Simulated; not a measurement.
Theory: DFT PBE, scalar-relativistic, plane waves, PAW, and for the lanthanide a 4f-in-core norm-conserving potential. All cells share a 660 eV cutoff and Γ-centred k meshes spaced at most about 0.3 Å⁻¹ (about 0.25 or finer for metals, 2π included). No spin polarisation.

These are static total energies at zero pressure.

Two forms of NdGa2 were relaxed alike.

A.

```yaml
crystal:
  lattice:
    - [0.00000, 3.98025, 3.98025]
    - [3.98025, 0.00000, 3.98025]
    - [3.98025, 3.98025, 0.00000]
  atoms:
    - { symbol: Nd, position: [0.00000, 0.00000, 0.00000] }
    - { symbol: Nd, position: [0.25000, 0.25000, 0.25000] }
    - { symbol: Ga, position: [0.62500, 0.62500, 0.62500] }
    - { symbol: Ga, position: [0.12500, 0.62500, 0.62500] }
    - { symbol: Ga, position: [0.62500, 0.62500, 0.12500] }
    - { symbol: Ga, position: [0.62500, 0.12500, 0.62500] }
```

B.

```yaml
crystal:
  lattice:
    - [4.38249, 0.00000, 0.00000]
    - [0.00000, 4.38249, 0.00000]
    - [0.00000, 0.00000, 7.09748]
  atoms:
    - { symbol: Nd, position: [0.00000, 0.50000, 0.68032] }
    - { symbol: Nd, position: [0.50000, 0.00000, 0.31968] }
    - { symbol: Ga, position: [0.00000, 0.50000, 0.24311] }
    - { symbol: Ga, position: [0.50000, 0.00000, 0.75689] }
    - { symbol: Ga, position: [0.00000, 0.00000, 0.00000] }
    - { symbol: Ga, position: [0.50000, 0.50000, 0.00000] }
```

Question: Which form is favoured at zero pressure, and by what margin per atom?

Answer: A is lower, by 26 meV/atom. A has the cubic Laves (C15) type, space group Fd-3m (No. 227), 21.0 Å³/atom and no gap on its mesh; B has the Cu2Sb type, space group P4/nmm (No. 129), 22.7 Å³/atom and no gap. Counting all near atoms (those within 1.25 times the shortest distance at each site; a plus sign parts nearer from farther groups; a slash parts the counts of unlike sites), A has Nd 16, Ga 6+6 and B has Nd 9, Ga 4+5/4+8. The denser one is the lower, and pressure would at first widen the difference. Both come from invented guesses. The lowest form computed isn't among them: it has the AlB2 type, space group P6/mmm (No. 191), 22.6 Å³/atom, is reached from a cell as deposited in COD and lies 122 meV/atom below the best shown.

For metals, differences of a few meV/atom aren't resolved. Cells relaxed within their symmetry can be saddle points. Some candidate types were left out of the draw beforehand, so a known form may be missing.

The lanthanide is trivalent by construction, without f bands, f moments or other valences.
